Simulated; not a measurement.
The calculation used an electronic-structure code, DFT PBE, scalar-relativistic, plane waves, PAW. Settings: cutoff 420 eV, Γ-centred meshes spaced at most about 0.3 Å⁻¹, and about 0.25 Å⁻¹ or finer for metals (2π included), Gaussian smearing. No spin polarisation in the final relaxations.

All energies are static (0 K, no zero-point motion).

Two relaxed structures of Hf2Si3N:

A.

```
Hf Si N
1.0
     3.85414    0.00000    0.00000
    -1.92707    3.33778    0.00000
     0.00000    0.00000    7.50431
Hf Si N
2 3 1
Direct
  0.33333 0.66667 0.19923
  0.66667 0.33333 0.80077
  0.33333 0.66667 0.56470
  0.66667 0.33333 0.43530
  0.00000 0.00000 0.00000
  0.00000 0.00000 0.50000
```

B.

```
Hf Si N
1.0
    -2.30085    2.30085    4.72406
     2.30085   -2.30085    4.72406
     2.30085    2.30085   -4.72406
Hf Si N
2 3 1
Direct
  0.77729 0.77729 0.00000
  0.22271 0.22271 0.00000
  0.50000 0.00000 0.50000
  0.00000 0.50000 0.50000
  0.50000 0.50000 0.00000
  0.00000 0.00000 0.00000
```

Question: Which would you expect to be lower, and how large is the difference?

Answer: They are level within the accuracy (5 meV/atom apart, with B the lower in these runs). A has space group P-3m1 (No. 164), 16.1 Å³/atom and no gap on its mesh; B has space group I4/mmm (No. 139), 16.7 Å³/atom and no gap. Counting Hf or Si atoms around N (for each partner element, those within 1.25 times its shortest distance or 1.15 times the sum of covalent radii, where it is the nearest in units of that sum or under 1.3; a plus sign parts groups by distance over the sum of covalent radii; the shortest distance is added where it exceeds 1.18 times the sum of covalent radii), A has N 12 from 2.3 Å and B has N 2+4. A and B both hold Si–Si nets. Even the lower one lies +0.21 eV/atom against the reference forms of the elements (uncorrected), so neither is stable at this level. In A, Hf is surrounded by 7 Si at 2.68–2.84 Å and 3 N at 3.17 Å; Si on a site of symmetry 3m is surrounded by 3 N at 2.28 Å, 3 Si at 2.43 Å and 4 Hf at 2.74–2.84 Å; around N lie 6 Si at 2.28 Å and 6 Hf at 3.17 Å; 1 more site not described. In B, Hf has 1 N at 2.10 Å, 1 Si at 2.62 Å and 4 Si at 3.12 Å; Si on a site of symmetry mmm has 2 N at 2.30 Å, 2 Si at 2.30 Å and 4 Hf at 3.12 Å; around N lie 2 Hf at 2.10 Å and 4 Si at 2.30 Å; 1 more site not described. Both come from invented guesses. A third cell relaxed alike, in P-3m1, lies 217 meV/atom below the lower of the two.

For metals, differences of a few meV/atom aren't resolved. These runs have no spin–orbit coupling, which can matter for Hf. A magnetic state wasn't ruled out in cells without spin, among them P-3m1, I4/mmm. Cells relaxed within their symmetry can be saddle points.

Cost: 3 of the runs behind this (PBE cell relaxation; inputs of 6 atoms) took 2.2 to 9.6 min of wall time each, on one thread of Intel Xeon at 2.5 GHz (Skylake/Cascade Lake). Launch command: `dft run input.yaml --threads 1 --pin off --max-ram 2560MiB --backend cpu --events-out ev --progress --plain --runs-dir out`. The hosts were shared with other jobs. The program was a development build.
